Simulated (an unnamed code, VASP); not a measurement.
# One calculation of BeTe, two programs

```
Be Te
1.0
     0.02829    2.82862    2.82862
     2.82862    0.02829    2.82862
     2.85691    2.85691    0.00000
Be Te
1 1
Direct
  0.00110 0.00110 0.99890
  0.24890 0.24890 0.25110
```

Change from the starting cell: shear_xy strain +2.0%.

Alike in both runs: task single point; functional HSE06; k mesh 6 × 6 × 6; no spin polarisation.

```csv
,VASP,unnamed code
version,VASP 6.6.1,unnamed code
potentials or method,"VASP PAW PBE potentials, release 64 (Be, Te)","plane waves, PAW"
plane-wave cutoff (eV),520,420
occupations,"gaussian, width 0.01 eV",fixed
valence electrons in the cell,8,18
```

```csv
,VASP,unnamed code,unnamed code less VASP
gap on the k mesh at the Fermi level (eV),2.57,2.59,+0.021
pressure (GPa),-0.9,-0.8,+0.11
largest component of the traceless stress (GPa),1.04,1.04,+0.002
```

The two sets of potentials don't hold the same shells in valence. The unnamed code warned: «stress_exchange_threshold_loose».

Caveats: the PAW data sets were made with another functional, which shifts forces and pressure a little (VASP); spin-orbit coupling is left out, which moves the levels of the heavy elements. A k mesh can miss the band edges.
